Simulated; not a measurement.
# 5 guesses for In2C and where they end

Computed with DFT PBE, scalar-relativistic, plane waves, PAW. All cells share a 420 eV cutoff and Γ-centred k meshes spaced at most about 0.3 Å⁻¹ (about 0.25 or finer for metals, 2π included). No spin polarisation in the final relaxations.

Each guess was relaxed in cell and atoms at zero pressure, within the symmetry of its start. Temperature and zero-point effects are left out. Coordination counts C atoms around In (those within 1.25 times the shortest such distance or 1.15 times the sum of covalent radii; the shortest distance is added where it is long for a bond).

| guess | made from | start group | V start (Å³/atom) | end group | V end (Å³/atom) | coordination at the end | gap on mesh (eV) | E over the lowest end (meV/atom) |
| --- | --- | --- | --- | --- | --- | --- | --- | --- |
| 1 | Al2Pt type | Fm-3m | 23.2 | Fm-3m (anti-fluorite) | 19.7 | In 4 from 2.7 Å | 0 | 382 |
| 2 | Hg2Pt type | P4/mmm | 20.5 | ? | ? | ? | ? | ? |
| 3 | FeSi2 type | P4/mmm | 18.7 | P4/mmm | 19.4 | In 4 from 2.7 Å | 0 | 422 |
| 4 | ZnCo2 type | P-3m1 | 21.2 | P-3m1 (anti-cadmium iodide) | 18.4 | In 3 | 0 | 0 |
| 5 | GeS2 type | P4_2/nmc | 22.1 | P4_2/nmc | 20.9 | In 2 | 0 | 119 |

Guess 2 as it starts:

```
In C
1.0
     4.64200    0.00000    0.00000
     0.00000    4.64200    0.00000
     0.00000    0.00000    2.85429
In C
2 1
Direct
  0.50000 0.00000 0.50000
  0.00000 0.50000 0.50000
  0.00000 0.00000 0.00000
```

Task: Predict the end of this guess and its energy over the lowest end.

Result: It ends in space group P4/mmm (No. 123), with a = 4.130 Å, c = 3.377 Å, 19.2 Å³/atom and no gap. It lies 0.46 eV/atom over the lowest end, above guess 3 and so the highest of the set. Counting C atoms around In, this end has In 4 from 2.7 Å and the lowest (guess 4) has In 3.

```yaml
crystal:
  lattice:
    - [4.13040, 0.00000, 0.00000]
    - [0.00000, 4.13040, 0.00000]
    - [0.00000, 0.00000, 3.37703]
  atoms:
    - { symbol: In, position: [0.50000, 0.00000, 0.50000] }
    - { symbol: In, position: [0.00000, 0.50000, 0.50000] }
    - { symbol: C, position: [0.00000, 0.00000, 0.00000] }
```

The zero of energy is the elements' standard structures at the same level; no fitted shifts are applied.

Task: Is the lowest end bound against the elements?

Result: No: its formation energy is +0.88 eV/atom. The separate elements lie lower, so it is unstable against them.

The reference form of C is held partly by dispersion forces, which this level lacks. Cells relaxed within their symmetry can be saddle points. A lower structure may well exist outside this small set. Some structure types and database cells were kept out of the candidates from the start, so a known form may be missing.

Timing: 5 of the runs behind this (PBE cell relaxation; inputs of 3 to 6 atoms) needed 13 s to 2.2 min of wall time each (median 28 s), on one thread of AMD EPYC 9R14 (Zen 4). Launch command: `dft run input.yaml --threads 1 --pin off --max-ram 2560MiB --backend cpu --events-out ev --progress --plain --runs-dir out`. The hosts were shared, so the times are rough. The program was a development build.
